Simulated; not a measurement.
Computed with DFT PBE, scalar-relativistic, plane waves, PAW. All cells share a 420 eV cutoff and Γ-centred k meshes spaced about 0.3 Å⁻¹ or finer (0.25 for metals, 2π included). No spin polarisation.

These are static total energies at zero pressure.

Two forms of In2Ge2O3 were relaxed alike.

A.

```yaml
crystal:
  lattice:
    - [5.22599, 0.00000, 0.00000]
    - [-2.61299, 4.52584, 0.00000]
    - [0.00000, 0.00000, 7.87517]
  atoms:
    - { symbol: In, position: [0.00000, 0.00000, 0.26738] }
    - { symbol: In, position: [0.00000, 0.00000, 0.73262] }
    - { symbol: Ge, position: [0.33333, 0.66667, 0.61314] }
    - { symbol: Ge, position: [0.66667, 0.33333, 0.38686] }
    - { symbol: O, position: [0.65437, 0.00000, 0.50000] }
    - { symbol: O, position: [0.00000, 0.65437, 0.50000] }
    - { symbol: O, position: [0.34563, 0.34563, 0.50000] }
```

B.

```yaml
crystal:
  lattice:
    - [6.42467, -1.62270, 0.00000]
    - [6.42467, 1.62270, 0.00000]
    - [-2.35743, 0.00000, 5.94276]
  atoms:
    - { symbol: In, position: [0.38521, 0.38521, 0.06835] }
    - { symbol: In, position: [0.61479, 0.61479, 0.93165] }
    - { symbol: Ge, position: [0.14074, 0.14074, 0.47164] }
    - { symbol: Ge, position: [0.85926, 0.85926, 0.52836] }
    - { symbol: O, position: [0.69486, 0.69486, 0.33954] }
    - { symbol: O, position: [0.30514, 0.30514, 0.66046] }
    - { symbol: O, position: [0.00000, 0.00000, 0.00000] }
```

Task: Which would you expect to be lower, and how large is the difference?

Result: A is lower, by 47 meV/atom. A has space group P321 (No. 150), 26.6 Å³/atom and a gap of 1.44 eV on its mesh; B has space group C2/m (No. 12), 17.7 Å³/atom and a gap of 0.12 eV. Counting O atoms around Ge and In (those within 1.25 times the shortest such distance or 1.15 times the sum of covalent radii, 1.27 where that leaves under three; the shortest distance is added where it exceeds 1.18 times the sum of covalent radii), A has In 3 from 2.6 Å, Ge 3 and B has In 3, Ge 3. Both come from trial cells of a structure search.

No dispersion correction is applied, so the spacing and binding between layers, chains or molecules are poorly described (P321, C2/m), and this can change margins and order among such cells. Kohn–Sham gaps at this level usually fall short of measured ones. Small gaps are read on the mesh alone, and bands can cross between its points. With atoms moved at random, A came back. B had no clear such test and can be a saddle point.

Wall times, where recorded: PBE cell relaxation (2 runs, 7 atoms), 58 to 68 s each on one thread; PBE phonon run, 4.2 min on 3 threads. They ran on AMD EPYC 9R45 (Zen 5). Launch command of the longest: `dft run input.yaml --threads 3 --pin off --max-ram 7680MiB --backend cpu --events-out ev --progress --plain --runs-dir out`. This isn't a like-for-like benchmark. The hosts were shared, and the program was a development build.
